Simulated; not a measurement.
Method: DFT PBE, scalar-relativistic, plane waves, PAW. All cells share a 420 eV cutoff and Γ-centred k meshes spaced at most about 0.3 Å⁻¹ (about 0.25 or finer for metals, 2π included). No spin polarisation.

Each guess is relaxed in cell and atoms at zero pressure, on a coarse mesh first where it starts far from rest and then on a converged one. The steps can't lower the symmetry of the start, but it can rise. Energies are static (0 K, no zero-point motion).

Two unrelaxed guesses for BeS₂:

A.

```
CELL_PARAMETERS angstrom
0.00000 2.94810 2.94810
2.94810 0.00000 2.94810
2.94810 2.94810 0.00000
ATOMIC_POSITIONS crystal
Be 0.00000 0.00000 0.00000
S 0.25000 0.25000 0.25000
S 0.75000 0.75000 0.75000
```

B.

```
CELL_PARAMETERS angstrom
2.91420 0.00000 0.00000
0.00000 2.91420 0.00000
0.00000 0.00000 6.01272
ATOMIC_POSITIONS crystal
Be 0.00000 0.00000 0.00000
S 0.50000 0.50000 0.29500
S 0.50000 0.50000 0.70500
```

Question: Which guess leads to the lower structure, and by how much?

Answer: B ends lower, by 40 meV/atom. A: Fm-3m at 17.1 Å³/atom → Fm-3m (fluorite type) at 15.3 Å³/atom; B: P4/mmm at 17.0 Å³/atom → P4/mmm at 15.5 Å³/atom. Counting S atoms around Be (those within 1.25 times the shortest such distance or 1.15 times the sum of covalent radii; the shortest distance is added where it is long for a bond), the end of A and the end of B both have Be 8 from 2.5 Å. The end of B holds S–S chains (shortest 2.40 Å); in the end of A the shortest S–S distance is 2.84 Å. End of A. Conventional cell: a = 5.683 Å. Be is surrounded by 8 S at 2.46 Å; S is surrounded by 4 Be at 2.46 Å and 6 S at 2.84 Å. End of B. Conventional cell: a = 3.070 Å, c = 4.937 Å. Be has 8 S at 2.48 Å and 4 Be at 3.07 Å; S is surrounded by 2 S at 2.40–2.54 Å, 4 Be at 2.48 Å and 4 S at 3.07 Å.

Ends held by symmetry can be saddle points. Neither end is the lowest form computed: that has space group P-42_1m (No. 113) and lies 0.85 eV/atom below the better end. Even the lowest of the cells shown lies +0.26 eV/atom against the elements. Some types were kept out of the candidates beforehand, so the set may lack a known form.
